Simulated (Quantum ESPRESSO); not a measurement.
# GaSb (F-43m): phonons by linear response, part 3 of 5

How does GaSb (F-43m) vibrate, and is this structure a minimum?

Quantum ESPRESSO 7.5; DFT LDA, scalar-relativistic, plane waves, PseudoDojo norm-conserving pseudopotentials.

So far, highest frequency (cm⁻¹): step 7 (dispersion) 233.

The database entry behind the starting cell differs from later determinations by our own check (about 0.4 % long), so it need not match the best structure at ambient conditions.

## (8) Density of states

Sums over the zone need many more wavevectors than were solved, so the interpolation is sampled on a dense mesh.

Contents of matdyn.in:

```
&INPUT
  asr    = 'simple'
  flfrc  = 'x.fc'
  dos    = .true.
  fldos  = 'x.dos'
  nk1    = 13
  nk2    = 13
  nk3    = 13
  deltaE = 0.3
/
```

Started as:

```sh
$ matdyn.x -in matdyn.in > matdyn.out
```

What it wrote:

```text
[banner, memory and clock lines left out]
Program MATDYN v.7.5

 mass for atomic type   1 not given; uses mass from file x.fc
 mass for atomic type   2 not given; uses mass from file x.fc
```

Run time: 3.8 s. Hardware: 1 thread of Intel Xeon 6975P-C (Granite Rapids), shared host.

Read from the output:

```
share of modes beyond 3i cm⁻¹ on the dense interpolated mesh : 0
zero-point energy per atom                                   : 27.44 meV
heat capacity at 300 K                                       : 23.71 J/(mol atoms K)
vibrational entropy at 300 K                                 : 38.75 J/(mol atoms K)
```

The phonon density of states has structure finer than the step of the table below, so its rows give means over 10 cm⁻¹, whole bins alone (the curve runs from 0 to 232 cm⁻¹). Peaks (cm⁻¹: height): total 43.5: 0.0594, 148.5: 0.0570, 220.5: 0.429; Ga 220.5: 0.281; Sb 43.5: 0.0367, 148.5: 0.0519, 220.5: 0.148.

Tetrahedra. Phonon density of states against wavenumber; means over each step; values in 1/cm⁻¹/cell:

| wavenumber (cm⁻¹) | total | Ga | Sb |
| --- | --- | --- | --- |
| 10 | 0.00106 | 3.9e-4 | 6.8e-4 |
| 20 | 0.00542 | 0.00200 | 0.00342 |
| 30 | 0.0140 | 0.00523 | 0.00880 |
| 40 | 0.0381 | 0.0145 | 0.0236 |
| 50 | 0.0555 | 0.0216 | 0.0339 |
| 60 | 0.0330 | 0.0128 | 0.0202 |
| 70 | 0.0227 | 0.00846 | 0.0142 |
| 80 | 0.0248 | 0.00893 | 0.0159 |
| 90 | 0.0150 | 0.00522 | 0.00976 |
| 100 | 0.00429 | 0.00134 | 0.00295 |
| 110 | 0.00590 | 0.00174 | 0.00416 |
| 120 | 0.00825 | 0.00224 | 0.00601 |
| 130 | 0.0122 | 0.00288 | 0.00933 |
| 140 | 0.0230 | 0.00395 | 0.0191 |
| 150 | 0.0347 | 0.00315 | 0.0316 |
| 160 | 0.00190 | 5.4e-5 | 0.00184 |
| 170 | 0 | 0 | 0 |
| 180 | 0 | 0 | 0 |
| 190 | 0.0187 | 0.0169 | 0.00179 |
| 200 | 0.0360 | 0.0299 | 0.00608 |
| 210 | 0.0587 | 0.0379 | 0.0207 |
| 220 | 0.174 | 0.112 | 0.0615 |

Harmonic thermodynamic functions per atom, summed over the density of states scaled to three modes an atom; melting is ignored. Thermodynamic functions:

```
T (K)  F_vib (meV/atom)  S (J/mol-atom/K)  C_V (J/mol-atom/K)
    0             27.44                 0                   0
   50             26.17             6.553                9.18
  100             20.42             15.54               16.92
  200             -3.37             29.39               22.31
  300            -38.96             38.75               23.71
  400            -82.86             45.65               24.23
  500            -133.1             51.09               24.48
  600            -188.4             55.57               24.62
  700              -248             59.37               24.71
  800            -311.3             62.67               24.76
  900            -377.8             65.59                24.8
 1000            -447.2             68.21               24.83
```

At 300 K the heat capacity has reached 95 % of the Dulong-Petit value.

## (9) Modes with the sum rule

A rigid shift of the crystal must cost nothing, but grids and finite bases break this; the acoustic sum rule is imposed before the matrix is diagonalised again. With Born charges the intensities follow, and the static dielectric tensor.

Contents of dynmat.in:

```
&INPUT
  fildyn = 'x.dyn1'
  asr    = 'simple'
  fileig = 'dynmat.eig'
  lperm  = .true.
/
```

Started as:

```sh
$ dynmat.x -in dynmat.in > dynmat.out
```

What it wrote:

```text
[banner, memory and clock lines left out]
Program DYNMAT v.7.5

     Reading Dynamical Matrix from file x.dyn1
     ...Force constants read
     ...epsilon and Z* read
     A direction for q was not specified:TO-LO splitting will be absent

     Polarizability (A^3 units)
     multiply by 0.142569 for Clausius-Mossotti correction
        79.361488   -0.000000   -0.000000
        -0.000000   79.361488    0.000000
        -0.000000    0.000000   79.361488

     IR activities are in (D/A)^2/amu units

# mode   [cm-1]    [THz]      IR
    1     -0.00   -0.0000    0.0000
    2     -0.00   -0.0000    0.0000
    3      0.00    0.0000    0.0000
    4    226.40    6.7873    1.4147
    5    226.40    6.7873    1.4147
    6    226.40    6.7873    1.4147

Electronic dielectric permittivity tensor (relative, adimensional)
        19.042384   -0.000000   -0.000000
        -0.000000   19.042384    0.000000
        -0.000000    0.000000   19.042384

 ... with zone-center polar mode contributions
        20.107325   -0.000000   -0.000000
        -0.000000   20.107325   -0.000000
        -0.000000   -0.000000   20.107325
```

Elapsed: 0.62 s, on 1 thread.

Numbers from this step:

| Property | Result |
| --- | --- |
| mean static dielectric constant | 20.11 |

Unit eigenvectors of the mass-weighted matrix after the sum rule; no LO-TO term. Modes at Γ, with each element's share of the kinetic energy:

```csv
mode,frequency (cm⁻¹),symmetry,Ga %,Sb %
1,0.0,acoustic,36,64
2,0.0,acoustic,36,64
3,0.0,acoustic,36,64
4,226.4,T2,64,36
5,226.4,T2,64,36
6,226.4,T2,64,36
```

Displacements in mode 4 (226.4 cm⁻¹), the largest set to 1:
```
Ga1  0.00  0.00  1.00
Sb2  0.00  0.00 -0.57
```

Degenerate modes summed, no LO-TO term. Lines of the infrared spectrum (strongest = 100):

```csv
position (cm⁻¹),lines merged,label,"IR intensity, relative"
226,3,T2,100
```

Static dielectric tensor (ions relaxed, fixed cell):

```
20.11  0.00  0.00
 0.00 20.11  0.00
 0.00  0.00 20.11
```

The rule moves no optical mode by more than 0.1 cm⁻¹.

## (10) Sum rules set otherwise (asr crystal)

The rule can be imposed in more than one way; the choices should agree where the raw error is small.

Contents of dynmat.in:

```
&INPUT
  fildyn = 'x.dyn1'
  asr    = 'crystal'
  fileig = 'dynmat.eig'
  lperm  = .true.
/
```

Started as:

```sh
$ dynmat.x -in dynmat.in > dynmat.out
```

What it wrote:

```text
[banner, memory and clock lines left out]
Program DYNMAT v.7.5

     Reading Dynamical Matrix from file x.dyn1
     ...Force constants read
     ...epsilon and Z* read
     Acoustic Sum Rule: || Z*(ASR) - Z*(orig)|| =    2.039193E-02
     Acoustic Sum Rule: ||dyn(ASR) - dyn(orig)||=    1.190392E-04
     A direction for q was not specified:TO-LO splitting will be absent

     Polarizability (A^3 units)
     multiply by 0.142569 for Clausius-Mossotti correction
        79.361488   -0.000000   -0.000000
        -0.000000   79.361488    0.000000
        -0.000000    0.000000   79.361488

     IR activities are in (D/A)^2/amu units

# mode   [cm-1]    [THz]      IR
    1     -0.00   -0.0000    0.0000
    2     -0.00   -0.0000    0.0000
    3     -0.00   -0.0000    0.0000
    4    226.39    6.7871    1.4147
    5    226.39    6.7871    1.4147
    6    226.39    6.7871    1.4147

Electronic dielectric permittivity tensor (relative, adimensional)
        19.042384   -0.000000   -0.000000
        -0.000000   19.042384    0.000000
        -0.000000    0.000000   19.042384

 ... with zone-center polar mode contributions
        20.107394    0.000000    0.000000
         0.000000   20.107394    0.000000
         0.000000    0.000000   20.107394
```

Wall time 0.61 s (1 thread).

Zone-centre frequencies as printed; negative means imaginary. Modes:

| mode | frequency (cm⁻¹) |
| --- | --- |
| 1 | 0 |
| 2 | 0 |
| 3 | 0 |
| 4 | 226.4 |
| 5 | 226.4 |
| 6 | 226.4 |

Against the first rule no mode moves by more than 0.1 cm⁻¹.

## (11) Sum rules set otherwise (asr no)

Without the rule the raw error of the acoustic modes shows.

Contents of dynmat.in:

```
&INPUT
  fildyn = 'x.dyn1'
  asr    = 'no'
  fileig = 'dynmat.eig'
  lperm  = .true.
/
```

Started as:

```sh
$ dynmat.x -in dynmat.in > dynmat.out
```

What it wrote:

```text
[banner, memory and clock lines left out]
Program DYNMAT v.7.5

     Reading Dynamical Matrix from file x.dyn1
     ...Force constants read
     ...epsilon and Z* read
     A direction for q was not specified:TO-LO splitting will be absent

     Polarizability (A^3 units)
     multiply by 0.142569 for Clausius-Mossotti correction
        79.361488   -0.000000   -0.000000
        -0.000000   79.361488    0.000000
        -0.000000    0.000000   79.361488

     IR activities are in (D/A)^2/amu units

# mode   [cm-1]    [THz]      IR
    1     -1.75   -0.0525    0.0000
    2     -1.75   -0.0525    0.0000
    3     -1.75   -0.0525    0.0000
    4    226.38    6.7868    1.4108
    5    226.38    6.7868    1.4108
    6    226.38    6.7868    1.4108

Electronic dielectric permittivity tensor (relative, adimensional)
        19.042384   -0.000000   -0.000000
        -0.000000   19.042384    0.000000
        -0.000000    0.000000   19.042384

 ... with zone-center polar mode contributions
        20.104557    0.000000    0.000000
         0.000000   20.104557    0.000000
         0.000000    0.000000   20.104557
```

Run time: 0.61 s. Hardware: 1 thread.

Numbers from this step:

* mean static dielectric constant: 20.10

Zone-centre frequencies as printed; negative means imaginary. Modes:

| mode | frequency (cm⁻¹) |
| --- | --- |
| 1 | -1.75 |
| 2 | -1.75 |
| 3 | -1.75 |
| 4 | 226.4 |
| 5 | 226.4 |
| 6 | 226.4 |

Against the first rule no mode moves by more than 1.8 cm⁻¹.

## (12) Modes along a direction of q (1 0 0)

A longitudinal polar mode sets up a macroscopic field that stiffens it; the term hangs on the direction from which q goes to zero.

Contents of dynmat.in:

```
&INPUT
  fildyn = 'x.dyn1'
  asr    = 'simple'
  fileig = 'dynmat.eig'
  q(1)   = 1.0
  q(2)   = 0.0
  q(3)   = 0.0
/
```

Started as:

```sh
$ dynmat.x -in dynmat.in > dynmat.out
```

What it wrote:

```text
[banner, memory and clock lines left out]
Program DYNMAT v.7.5

     Reading Dynamical Matrix from file x.dyn1
     ...Force constants read
     ...epsilon and Z* read

     Polarizability (A^3 units)
     multiply by 0.142569 for Clausius-Mossotti correction
        79.361488   -0.000000   -0.000000
        -0.000000   79.361488    0.000000
        -0.000000    0.000000   79.361488

     IR activities are in (D/A)^2/amu units

# mode   [cm-1]    [THz]      IR
    1     -0.00   -0.0000    0.0000
    2     -0.00   -0.0000    0.0000
    3      0.00    0.0000    0.0000
    4    226.40    6.7873    1.4147
    5    226.40    6.7873    1.4147
    6    232.65    6.9745    1.4147
```

Wall time 0.62 s (1 thread).

This step gave:

```yaml
highest_mode_moved_by_the_lo_to_term: 232.7 cm⁻¹
```

Zone-centre frequencies as printed; negative means imaginary. Modes:

```
mode  frequency (cm⁻¹)
   1                 0
   2                 0
   3                 0
   4             226.4
   5             226.4
   6             232.7
```

The field moves one mode, from 226 to 233 cm⁻¹; the others stay.

## (13) The dispersion under another sum rule (asr no)

The sum rule corrects the force constants themselves, so it can shift branches at any wavevector, low ones most.

Contents of matdyn.in:

```
&INPUT
  asr              = 'no'
  flfrc            = 'x.fc'
  flfrq            = 'x.freq'
  flvec            = 'x.modes'
  q_in_band_form   = .true.
  q_in_cryst_coord = .true.
/
8
  0.0000000   0.0000000   0.0000000   8  ! GAMMA
  0.0000000   0.5000000   0.5000000   8  ! X
  0.0000000   0.6250000   0.3750000   1  ! U
 -0.3750000   0.3750000   0.0000000   8  ! K
  0.0000000   0.0000000   0.0000000   8  ! GAMMA
  0.0000000   0.5000000   0.0000000   8  ! L
 -0.2500000   0.5000000   0.2500000   8  ! W
  0.0000000   0.5000000   0.5000000   1  ! X
```

Started as:

```sh
$ matdyn.x -in matdyn.in > matdyn.out
```

What it wrote:

```text
[banner, memory and clock lines left out]
Program MATDYN v.7.5

 mass for atomic type   1 not given; uses mass from file x.fc
 mass for atomic type   2 not given; uses mass from file x.fc
```

Elapsed: 0.63 s, on 1 thread.

This step gave:

| Quantity | Value |
| --- | --- |
| lowest frequency on the path | -1.751 cm⁻¹ |

At the labelled points the branches move by no more than 1.9 cm⁻¹.

## (14) Ground state, volume × 0.97

Bonds stiffen under compression, so frequencies follow the volume; the atoms are not relaxed anew.

Contents of scf.in:

```
&CONTROL
  calculation = 'scf'
  prefix      = 'x'
  outdir      = './tmp'
  pseudo_dir  = './pseudo'
  tprnfor     = .true.
  tstress     = .true.
/
&SYSTEM
  ibrav       = 0
  nat         = 2
  ntyp        = 2
  ecutwfc     = 92.0
  occupations = 'fixed'
  nbnd        = 16
/
&ELECTRONS
  conv_thr         = 1.0d-12
  mixing_beta      = 0.7
  electron_maxstep = 100
/
ATOMIC_SPECIES
 Ga     69.7230  Ga.upf
 Sb    121.7600  Sb.upf
CELL_PARAMETERS angstrom
    -2.992878995    0.000000000    2.992878995
     0.000000000    2.992878995    2.992878995
    -2.992878995    2.992878995    0.000000000
ATOMIC_POSITIONS crystal
 Ga     0.000000000   0.000000000   0.000000000
 Sb     0.250000000   0.250000000   0.250000000
K_POINTS automatic
 8 8 8 1 1 1
```

Started as:

```sh
$ OMP_NUM_THREADS=1 mpirun -n 4 pw.x -nk 4 -in scf.in > scf.out
```

What it wrote:

```text
[banners, grids, parts of the stress and lines that vanish by symmetry left out]
[banner, memory and clock lines left out]
Program PWSCF v.7.5

[...]
kinetic-energy cutoff     =      92.0000  Ry
     charge density cutoff     =     368.0000  Ry
     scf convergence threshold =      1.0E-12
[...]
Exchange-correlation= SLA  PW   NOGX NOGC
                           (   1   4   0   0   0   0   0)
[...]
24 Sym. Ops. (no inversion) found
[...]
number of k points=    60
[...]
End of self-consistent calculation
[...]
highest occupied, lowest unoccupied level (ev):     8.8369    9.3762
!    total energy              =    -334.22552748 Ry
[...]
convergence has been achieved in  10 iterations
[...]
atom    1 type  1   force =    -0.00000000    0.00000000   -0.00000000
     atom    2 type  2   force =     0.00000000    0.00000000   -0.00000000
     Total force =     0.000000     Total SCF correction =     0.000000
[...]
total   stress  (Ry/bohr**3)                   (kbar)     P=       18.33
[...]
XML data file, charge density, pseudopotentials, collected wavefunctions
```

Elapsed: 14 s, on 4 MPI ranks.

This step gave:

| Quantity | Value |
| --- | --- |
| volume per atom | 26.81 Å³ |
| pressure | 1.833 GPa |
| gap on the k-mesh | 0.5393 eV |

[end of part 3 of 5]

[Host names and launcher messages were left out of these logs when they were recorded.]

[Logs are printed without paths, hosts, clocks, repeated set-up lines and the standing remarks that a program may print on its own settings, such as how far it seeks lower states.]

[Hosts, paths, dates, database ids (printed as entryN), source tags and the programs' standing remarks are cut or masked in the printed files.]
